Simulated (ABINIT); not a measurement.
**Si3S: single point with LDA**

The system is Si3S.

```xyz
4
Lattice="3.7817 0.0000 0.0000 -1.8909 3.2751 0.0000 0.0000 0.0000 6.1946" Properties=species:S:1:pos:R:3 pbc="T T T"
Si    1.2052    0.0000    3.9479
Si   -0.6026    1.0437    3.9479
Si    1.2883    2.2314    3.9479
S     0.0000    0.0000    5.4408
```

The cell was built by a generator and needn't be a form met in nature.

- Program: ABINIT 10.8.3 (patched build)
- Task: single point
- Functional: LDA
- Potentials or basis: HGH LDA
- Cutoff: 762 eV
- k mesh: 6 × 6 × 4
- Occupations: fermi-dirac, width 0.05 eV
- Spin: no spin polarisation

```yaml
Pressure: 51.8 GPa
Largest_force: 11.919 eV/Å
Band_gap_on_the_k_mesh: none (metal or under the smearing width)
Valence_electrons_inside_the_program's_atomic_spheres: Si 2.35; S 4.36
```

Forces in eV/Å, atoms in the order of the input:
```
Si   6.536  0.000 -3.973
Si  -3.268  5.660 -3.973
Si  -3.268 -5.660 -3.973
S    0.000  0.000 11.919
```

Stress tensor (GPa, compression positive):
```
59.79  0.00  0.00
 0.00 59.79  0.00
 0.00  0.00 35.93
```

Levels at points of the mesh, in eV from the Fermi level:
```
           k point  band 5  band 6  band 7  band 8  band 9  band 10  band 11  band 12  band 13
(0.00, 0.00, 0.00)   -7.64   -5.35   -3.74   -3.43   -3.43     1.38     1.59     1.59     2.45
(0.50, 0.00, 0.00)   -7.58   -6.71   -4.51   -2.23    0.12     1.03     2.77     3.57     4.04
(0.00, 0.00, 0.50)   -7.63   -5.01   -3.73   -3.43   -3.43    -0.09     1.54     1.54     2.81
(0.50, 0.00, 0.50)   -7.57   -6.78   -4.26   -2.26    0.72     0.78     2.78     2.98     3.68
```

Wall time 37 s on 1 thread of Arm Neoverse V1, with other jobs on the host, peak memory 0.08 GiB.

Caveat: the pressure on the cell as given is tens of GPa; HGH potentials are hard and often keep d shells in the core, so these values are rough; forces of over 1 eV/Å show positions far from the minimum, so gaps and moduli don't describe the material at rest.
